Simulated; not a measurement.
# Ionic part of the dielectric constant of SiC, mode by mode

These are results of DFT LDA, scalar-relativistic, plane waves, PAW, not measurements. Settings: 420 eV plane-wave cutoff, Γ-centred 8×8×8 mesh, fixed occupations. No spin polarisation. Phonons by linear response, acoustic sum rule imposed.

The structure is cubic, space group F-43m (No. 216). Conventional cell: a = 4.328 Å, b = 4.328 Å, c = 4.328 Å, α = 90.00°, β = 90.00°, γ = 90.00°. Around C (site symmetry -43m) lie 4 Si at 1.87 Å. Si (site symmetry -43m) is surrounded by 4 C at 1.87 Å.

The cell is the ideal cubic zincblende prototype. The run warned that the force constants aren't converged on this k mesh, so the frequencies and all that is formed from them are rough.

The primitive cell has V = 20.27 Å³ and ε∞,zz = 6.920. Each polar mode adds Δε = (4.92064×10⁷/V)·S/ν² along z, with S its oscillator strength in e²/amu, ν in cm⁻¹ and V in Å³.

Q: From these modes, find each Δε and ε0,zz.
```tsv
ν (cm⁻¹)	S_zz (e²/amu)
798.3	0.8866
```

A:
```
ν (cm⁻¹)    Δε
   798.3  3.38
```

The sum is 3.378, so ε0,zz = 10.30; the run's tensor has 10.30.

Q: Where do the longitudinal modes lie for a wave vector along z?

A: At 974 cm⁻¹. The Lyddane–Sachs–Teller product Π(ν_LO/ν_TO)² = 1.49 matches ε0/ε∞ = 1.49.

Cost: 1 run of about 0.3 core-minutes, on Oxide Virtual Turin-like Processor (Zen 5) (shared hosts).

Electronic polarisation supplies the larger share of the static dielectric constant of SiC, with the lattice adding 3.38 to an ε∞ of 6.920. The lattice share comes from the single, triply degenerate optical mode of zincblende. Carbon's higher electronegativity polarises the bonds, so the opposed motion of the two sublattices carries a sizeable dipole and the longitudinal mode is pushed well above the transverse one. The stiff, largely covalent sp³ network limits how far the ions move in a static field. The light carbon atom helps raise the frequency but not Δε, because the reduced mass cancels between oscillator strength and squared frequency, leaving effective charge against force constant.

The computed ε∞ lies somewhat above the accepted experimental value for the cubic polytype, probably because LDA underestimates the gap and so makes the electrons too polarisable. With only one polar mode, the Lyddane–Sachs–Teller agreement follows from the same oscillator strength and ε∞, so it confirms internal consistency rather than the accuracy of the phonon frequency.
